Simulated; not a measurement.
# BaO (WC type): a single-point run

Wanted: a converged single-point run for BaO (WC type), and a check of what comes out. The structure is shown as the input types it.

Program: an electronic-structure code. Level of theory: DFT PBE, scalar-relativistic, plane waves, PAW. These are calculated values, not measurements.

1 further run of the same task is left out (set aside as unsound or not needed). Runs told in other sessions of the task aren't counted.

## Step 1: The system as given

It takes space group P-6m2 (No. 187, hexagonal). Conventional cell: a = 3.759 Å, b = 3.759 Å, c = 3.416 Å, α = 90.00°, β = 90.00°, γ = 120.00°. Ba (site symmetry -6m2) has 6 O at 2.76 Å in its first shell of neighbours. Around O (site symmetry -6m2) lie 6 Ba at 2.76 Å.

Coordinates:

```cif
data_structure
_symmetry_space_group_name_H-M 'P 1'
_symmetry_Int_Tables_number 1
_cell_length_a 3.7589
_cell_length_b 3.7589
_cell_length_c 3.4157
_cell_angle_alpha 90.000
_cell_angle_beta 90.000
_cell_angle_gamma 120.000
_cell_volume 41.80
loop_
_atom_site_label
_atom_site_type_symbol
_atom_site_fract_x
_atom_site_fract_y
_atom_site_fract_z
_atom_site_occupancy
Ba1 Ba 0.00000 0.00000 0.00000 1
O1 O 0.66667 0.33333 0.50000 1
```

## Step 2: The run

input.yaml

```yaml
crystal:
  lattice:
    - [3.758902440969, 0.0, 0.0]
    - [-1.879451220485, 3.255305004227, 0.0]
    - [0.0, 0.0, 3.4157076499]
  atoms:
    - { symbol: Ba, position: [-3.700743415525e-17, 0.0, 0.0] }
    - { symbol: O, position: [0.6666666666667, 0.3333333333333, 0.5] }
basis:
  ecutwfc: "80 eV"
  ecutrho_ratio: 4
kpoints:
  mp_grid: { grid: [10, 10, 10] }
hamiltonian:
  xc: pbe
scf:
  occupations: { method: gaussian, width: 0.05 }
  max_iter: 50
output:
  forces: true
  stress: true
```

Launch:

```console
dft run input.yaml --threads 2 --pin off --max-ram 2662MiB --backend cpu --events-out ev --progress --plain --runs-dir out
```

**Question.** How will this run end, and is anything wrong with its input?

This run ends as converged, with warnings (cutoff below recommended). It gives a pressure of 26 GPa, which is large; a structure far from rest gives such values too, whatever the setting.

The suspect setting: basis.ecutwfc is 80 eV. The basis cutoff is far too low: the plane waves can't represent the orbitals near the cores. The potentials' recommended cutoff is 420 eV.

To check: set basis.ecutwfc to 420.

Of two timed runs behind this (inputs of 2 atoms), the shorter needed 0.59 s of wall time and the longer 13 s, on 2 threads of Arm Neoverse V2. Of these: PBE single point, 13 s. The hosts were shared with other jobs. The program was a development build.
